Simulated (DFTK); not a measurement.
## HfGe under changes of volume

One of the cells (23.246 Å³/atom); the others are scaled copies at fixed shape and fractional positions:

```
CELL_PARAMETERS angstrom
3.59577 0.00000 0.00000
0.00000 3.59577 0.00000
0.00000 0.00000 3.59577
ATOMIC_POSITIONS crystal
Hf 0.00000 0.00000 0.00000
Ge 0.50000 0.50000 0.50000
```

The cell was built by a generator and needn't be a form met in nature.

```yaml
Program: DFTK 0.8.2
Functional: PBE
Potentials_or_basis: dojo.nc.sr.pbe.v0_4_1.standard.upf (PBE)
Cutoff: 1061 eV
k_mesh: 7 × 7 × 7
Occupations: fermi-dirac, width 0.05 eV
Spin: no spin polarisation
```

```tsv
volume (Å³/atom)	energy over the lowest point (meV/atom)	pressure (GPa)
21.851	0.00	-12.8
22.316	38.87	-14.0
22.781	80.91	-15.0
23.246	?	?
23.711	172.85	-16.6
24.176	222.07	-17.3
24.641	273.05	-17.8
```

Task: What does the run at 23.246 Å³/atom give?

Result: Energy over the lowest point 125.69 meV/atom; pressure -15.9 GPa.

Worked out: A Birch-Murnaghan fit of order 3 (a polynomial in V^(-2/3)) to the other rows has no minimum within the range. It gives 125.69 meV/atom at 23.246 Å³/atom, against the run's 125.69, and -dE/dV = -15.9 GPa, against -15.9.

Energies are extrapolated to zero smearing.

Timing: 7 timed runs behind this (PBE single point; inputs of 2 atoms) needed 55 to 98 s of wall time each (median 76 s), on one thread of Intel Xeon Platinum 8375C (Ice Lake). Launch command: `julia --threads=1 run.jl`. The hosts were shared, so the times are rough.
